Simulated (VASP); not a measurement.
LaS: relaxation of cell and atoms with PBE

LaS:

```xyz
2
Lattice="3.5767 0.0000 0.0000 0.0000 3.5767 0.0000 0.0000 0.0000 3.5767" Properties=species:S:1:pos:R:3 pbc="T T T"
La    0.0000    0.0000    0.0000
S     1.7883    1.7883    1.7883
```

The cell was built by a generator and needn't be a form met in nature.

```json
{"Program": "VASP 6.6.1", "Task": "relaxation of cell and atoms", "Functional": "PBE", "Potentials or basis": "VASP PAW PBE potentials, release 64 (La, S)", "Cutoff": "600 eV", "k mesh": "12 × 12 × 12", "Occupations": "gaussian, width 0.05 eV", "Spin": "no spin polarisation", "Target pressure": "15 GPa", "Dipole correction": "no", "Further INCAR settings": "ALGO = Normal; EDIFF = 1e-06; IBRION = 2; EDIFFG = -0.005; NSW = 80; ISIF = 3"}
```

```yaml
Relaxed_volume: 19.83 Å³/atom
Relaxed_cell: a = 3.410 Å, b = 3.410 Å, c = 3.410 Å, α = 90.00°, β = 90.00°, γ = 90.00°
Space_group_after_relaxing_to_0.05_Å: Pm-3m (No. 221)
Energy_change_on_relaxing_the_enthalpy_is_what_falls: +124.6 meV/atom
Ionic_steps: 7
Pressure_after_relaxing: 15.0 GPa
Band_gap_on_the_k_mesh: none (metal or under the smearing width)
```

The path:
```csv
step,energy change (eV),largest force (eV/Å),pressure (GPa),volume (Å³)
1,0.0000,0.0000,-0.12,45.76
2,1.5405,0.0000,51.16,32.90
3,0.2255,0.0000,14.10,39.92
4,0.2452,0.0000,14.84,39.70
5,0.2560,0.0000,15.24,39.58
6,0.2421,0.0000,14.71,39.73
7,0.2493,0.0000,14.99,39.65
```

Final structure:
```xyz
2
Lattice="3.4100 0.0000 0.0000 0.0000 3.4100 0.0000 0.0000 0.0000 3.4100" Properties=species:S:1:pos:R:3 pbc="T T T"
La    0.0000    0.0000    3.4100
S     1.7050    1.7050    1.7050
```

Levels at points of the mesh, in eV from the Fermi level:
| k point | band 6 | band 7 | band 8 | band 9 | band 10 | band 11 |
| --- | --- | --- | --- | --- | --- | --- |
| (0.00, 0.00, 0.00) | -2.47 | -2.47 | -2.47 | -2.14 | -2.14 | 1.96 |
| (0.50, 0.00, 0.00) | -6.46 | -3.63 | -3.63 | -0.70 | 0.81 | 1.80 |
| (0.50, 0.50, 0.00) | -4.12 | -4.12 | -2.63 | -0.69 | 1.43 | 1.63 |
| (0.50, 0.50, 0.50) | -6.75 | -6.75 | -6.75 | 2.08 | 2.08 | 2.08 |

Run time: 5.2 min on 1 thread of Intel(R) Xeon(R) Platinum 8259CL CPU @ 2.50GHz (Skylake/Cascade Lake), on a shared host, peak memory 0.24 GiB.

Caveat: the cell is relaxed towards a set pressure, so the enthalpy falls and the energy may rise. The run has no spin-orbit coupling, so splittings on La are missing.
